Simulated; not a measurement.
ZrCo3B2, a strained cell with displaced atoms

```
Zr Co B
1.0
     2.55228    4.39451   -0.07646
    -2.49134    4.35933   -0.02942
    -0.02944   -0.03825    3.07202
Zr Co B
1 3 2
Direct
  0.99956 0.99524 0.99125
  0.48570 0.51749 0.51475
  0.52206 0.95598 0.51999
  0.99541 0.54662 0.46766
  0.34360 0.34546 0.04136
  0.66234 0.65886 0.98102
```

Method: PBE, no spin polarisation; PAW, plane waves to 420 eV, 4×4×6 (shifted by 0.5, 0.5, 0 steps) mesh, fermi-dirac occupations (width 0.1 eV), atoms fixed.

Problem. Where is the largest force?

Solution. The largest is on Co3: 4.64 eV/Å, components (-4.09, 2.06, -0.76). It makes 141° with the line to a nearest neighbour, B6 at 1.91 Å, pointing away from it.

Problem. What happens at the Fermi level?

Solution. It is a metal, with about 4.2 states/eV a cell as the mean within 0.25 eV of the Fermi level, mostly Co d (66 %) and Zr d (18 %).

Problem. What is the formation energy?

Solution. -0.34 eV an atom against the elements' usual phases (free molecules for gases, crystals otherwise, with no correction for O₂ or N₂), so it is bound against them; other compounds may still compete. Relaxing would lower it.

Problem. Give the Bader charges.

Solution. Bader charges in e: Zr +1.54, Co -0.25 to -0.22, B -0.49 to -0.37. In the mean Zr gives up most and B takes most.

Origin: a strained cell with displaced atoms, so it need not be a known compound. Caveats: no spin polarisation, so a magnetic state may lie lower; the k mesh is coarse if the cell is a metal; atoms or cell far from equilibrium.

The run behind this (6 atoms in its input) took 77 s on 2 threads (processor not recorded). The program was a development build.
